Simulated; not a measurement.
Theory: DFT PBE, scalar-relativistic, plane waves, PAW. Settings: cutoff 420 eV, Γ-centred meshes spaced at most about 0.3 Å⁻¹, and about 0.25 Å⁻¹ or finer for metals (2π included), Gaussian smearing. No spin polarisation.

Each guess is relaxed in cell and atoms at zero pressure, on a coarse mesh first where it starts far from rest and then on a converged one. The steps can't lower the symmetry of the start, but it can rise. Energies are static (0 K, no zero-point motion).

Two unrelaxed guesses for NaB5:

Guess 1.

```yaml
crystal:
  lattice:
    - [2.34426, 0.00000, 0.00000]
    - [-1.16335, 4.39377, 0.00000]
    - [-0.01135, -1.61677, 5.41322]
  atoms:
    - { symbol: Na, position: [0.61130, 0.22173, 0.72033] }
    - { symbol: B, position: [0.00530, 0.00313, 0.00253] }
    - { symbol: B, position: [0.26721, 0.54288, 0.04093] }
    - { symbol: B, position: [0.66886, 0.33413, 0.33380] }
    - { symbol: B, position: [0.94450, 0.89423, 0.39696] }
    - { symbol: B, position: [0.33616, 0.67057, 0.67210] }
```

Guess 2.

```yaml
crystal:
  lattice:
    - [4.44202, 0.00000, 0.00000]
    - [-2.22101, 3.84690, 0.00000]
    - [0.00000, 0.00000, 3.71018]
  atoms:
    - { symbol: Na, position: [0.00000, 0.00000, 0.00000] }
    - { symbol: B, position: [0.33333, 0.66667, 0.00000] }
    - { symbol: B, position: [0.66667, 0.33333, 0.00000] }
    - { symbol: B, position: [0.50000, 0.00000, 0.50000] }
    - { symbol: B, position: [0.50000, 0.50000, 0.50000] }
    - { symbol: B, position: [0.00000, 0.50000, 0.50000] }
```

Question: Which guess leads to the lower structure, and by how much?

Answer: Guess 1 ends lower, by 0.40 eV/atom. Guess 1: P1 at 9.3 Å³/atom → Immm at 8.6 Å³/atom; Guess 2: P6/mmm at 10.6 Å³/atom → P6/mmm (CaCu5 type) at 7.8 Å³/atom. Counting B atoms around Na (those within 1.25 times the shortest such distance or 1.15 times the sum of covalent radii), the end of guess 1 has Na 14 and the end of guess 2 has Na 18. The end of guess 1 and the end of guess 2 both hold B–B bonds in all directions. End of guess 1. Conventional cell: a = 2.437 Å, b = 5.698 Å, c = 7.440 Å. Around Na lie 2 Na at 2.44 Å, 12 B at 2.51–2.64 Å and 2 B at 2.85 Å; B on a site of symmetry m has 4 B at 1.72–1.78 Å, 2 B at 2.44 Å and 3 Na at 2.51–2.64 Å; B on a site of symmetry mmm has 4 B at 1.76 Å, 2 B at 2.44 Å and 2 Na at 2.85 Å. End of guess 2. Conventional cell: a = 4.356 Å, c = 2.859 Å. Around Na lie 18 B at 2.51–2.61 Å and 2 Na at 2.86 Å; B on a site of symmetry -6m2 is surrounded by 6 B at 1.90 Å, 3 Na at 2.51 Å and 3 B at 2.51 Å; around B on a site of symmetry mmm lie 4 B at 1.90 Å, 4 B at 2.18 Å and 4 Na at 2.61 Å.

Ends held by symmetry can be saddle points. Even the lowest of the cells shown lies +0.47 eV/atom against the elements. Some candidate types were left out of the draw beforehand, so a known form may be missing.
